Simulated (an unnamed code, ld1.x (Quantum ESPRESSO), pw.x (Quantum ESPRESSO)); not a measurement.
**S: does the PAW potential hold in the solid?**

| Item | Value |
| --- | --- |
| Element | sulfur |
| Generator | ld1.x (Quantum ESPRESSO) 7.5 |
| Type | PAW |
| Functional | PBE |
| Relativity | scalar-relativistic |
| Frozen core | [Ne] |
| Valence charge | 6 |
| Reference configuration | 3s2 3p4 |
| Partial waves | 3s (bound): rcut 1.20, rcutus 1.50 bohr; 3s channel at -0.85 Ry: rcut 1.20, rcutus 1.50 bohr; 3p (bound): rcut 1.55, rcutus 1.75 bohr; 3p channel at 3.2 Ry: rcut 1.55, rcutus 1.75 bohr |
| Local potential | all-electron potential smoothed inside 1.25 bohr (lloc = -1) |
| Core correction | Bessel-smoothed model core, default radius (core density twice the valence density) |
| Augmentation charge | PSQ, inside the norm-conserving radii |

Atomic tests: cutoffs needed: 18 Ry and 30 Ry (the cutoffs (Ry, on a coarse ladder) from which the occupation-weighted sum of valence levels, in a spherical-Bessel basis at the reference potential, stays within 10 and 1 mRy of its value at 400 Ry); ghost test: no extra level below or beside the all-electron valence levels (s, p, d, f tested) (spherical-Bessel basis up to 400 Ry, 20 bohr box); largest excitation error: -97 meV (all-electron minus pseudo) for 3s2 3p0, out of 7 test configurations.

Crystal test: fcc S in pw.x 7.5, no spin, 14³ k-points, Fermi–Dirac smearing 0.01 Ry, cutoffs 40/320 Ry. The reference is all-electron LAPW (unnamed code) with the same functional, mesh and smearing; V0 and B0 come from Birch–Murnaghan fits to the pressures at five volumes. Errors are pseudo minus all-electron; Δ is the rms difference of the E(V) curves that follow from these fits, minima aligned, over ±6 % about the mean V0. Mesh and smearing are coarse, so the numbers serve the comparison and aren't converged zero-temperature values; the lattice is a test structure that the element need not adopt.

| V (Å³/atom) | P all-electron (GPa) | P pseudo (GPa) |
| --- | --- | --- |
| 15.144 | 4.26 | 7.32 |
| 15.542 | 1.94 | 4.74 |
| 15.941 | -0.09 | 2.45 |
| 16.340 | -1.87 | 0.44 |
| 16.738 | -3.42 | -1.33 |

All-electron: a0 = 3.994 Å (V0 = 15.92 Å³/atom), B0 = 76.3 GPa.

Pseudopotential: mean pressure error (GPa): +2.56; a0 (Å): 4.036; a0 error (%): +1.06; B0 error (%): -0.8; Δ (meV/atom): 8.5. This is a poor potential for the solid.

Problem. At the middle volume, how do free energy and pressure move when the wave cutoff is lowered (ecutrho held at 320 Ry)?

Solution.

```tsv
cutoff (Ry)	shift of F (meV/atom)	shift of P (GPa)
18	+112.6	-3.64
24	+20.8	-0.53
32	+4.3	-0.11
```

The run at the middle volume (104 k-points, 6 iterations) took about 6.9 s on one core of a shared host (Neoverse-V1, 32 threads, 247 GiB, load 9).
